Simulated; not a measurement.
**Li: squeezing one contact**

An exercise on one series of results from a longer session: the logs are not shown, and one member is left open.

Program: an electronic-structure code. Level of theory: DFT PBE, with the methods named in each step. These are calculated values, not measurements.

1 further run of the same task is left out (set aside as unsound or not needed). Runs told in other sessions of the task aren't counted.

## The system as given

It takes space group P6_3/mmc (No. 194, hexagonal). Conventional cell: a = 3.065 Å, b = 3.065 Å, c = 4.965 Å, α = 90.00°, β = 90.00°, γ = 120.00°. Around Li (site symmetry -6m2) lie 12 Li at 3.05 to 3.06 Å.

As a file:

```cif
data_structure
_symmetry_space_group_name_H-M 'P 1'
_symmetry_Int_Tables_number 1
_cell_length_a 3.0646
_cell_length_b 3.0646
_cell_length_c 4.9647
_cell_angle_alpha 90.000
_cell_angle_beta 90.000
_cell_angle_gamma 120.000
_cell_volume 40.38
loop_
_atom_site_label
_atom_site_type_symbol
_atom_site_fract_x
_atom_site_fract_y
_atom_site_fract_z
_atom_site_occupancy
Li1 Li 0.33333 0.66667 0.25000 1
Li2 Li 0.66667 0.33333 0.75000 1
```

Atoms are numbered in the order of the input: Li1, Li2.

The first run:

File input.yaml:

```yaml
crystal:
  lattice:
    - [3.0646488937, 0.0, 0.0]
    - [-1.5323244468, 2.6540637956, 0.0]
    - [0.0, 0.0, 4.9647312077]
  atoms:
    - { symbol: Li, position: [0.3333333333, 0.6666666667, 0.25] }
    - { symbol: Li, position: [0.6666666667, 0.3333333333, 0.75] }
kpoints:
  mp_grid: { grid: [11, 11, 6] }
scf:
  occupations: { method: fermi_dirac, width: 0.05 }
hamiltonian:
  xc: pbe
  pseudopotentials: { kind: all_electron, lapw: { basis_error: 0.001 } }
output:
  forces: true
  stress: true
  eigenvalues: true
  populations: true
```

Command:

```bash
> dft run input.yaml --threads 1 --pin off --max-ram 2048MiB --backend cpu --events-out ev --progress --plain --runs-dir out
```

Among the steps run: The bond as given, LAPW; Shortest bond scaled by 1, norm-conserving; Shortest bond scaled by 0.88, LAPW; Shortest bond scaled by 0.88, crystal datasets; Shortest bond scaled by 0.82, LAPW; Shortest bond scaled by 0.7, LAPW; Shortest bond scaled by 0.7, crystal datasets; Shortest bond scaled by 0.64, LAPW; Shortest bond scaled by 0.64, crystal datasets.

One table of the session follows, with a row left open; its other results are not shown here.

```
              method  length (Å)  force along the bond (eV/Å)  pressure (GPa)  largest force (eV/Å)
                LAPW       1.951                        1.771            3.57                 1.854
                LAPW       2.134                        1.295            2.62                 1.378
                LAPW       2.500                        0.596            1.01                 0.658
                LAPW       2.683                        0.359            0.48                 0.404
                LAPW       3.048                        0.000            0.04                 0.000
                 PAW       1.951                            ?               ?                     ?
                 PAW       2.134                        1.296            2.62                 1.378
                 PAW       2.500                        0.596            1.00                 0.658
                 PAW       2.683                        0.359            0.47                 0.404
                 PAW       3.048                        0.000            0.03                 0.000
PAW (level accurate)       1.951                        1.771            3.57                 1.854
    crystal datasets       1.951                        1.771            3.57                 1.854
    crystal datasets       2.134                        1.296            2.62                 1.378
    crystal datasets       2.683                        0.359            0.47                 0.404
     norm-conserving       3.048                        0.000            0.04                 0.000
```

Estimate the missing values for PAW, 1.951.

As computed: force along the bond (eV/Å): 1.773; pressure (GPa): 3.57; largest force (eV/Å): 1.856. In the column «force along the bond (eV/Å)» it is the highest.

Caveats from the session: Warnings in the runs' records: crystal datasets made.

Cost: 15 timed runs behind this (inputs of 2 atoms) took 0.47 to 3.4 s of wall time each (median 1.3 s), on one thread of AMD EPYC 9R45 (Zen 5). The hosts were shared, so the times are rough. The program was a development build.
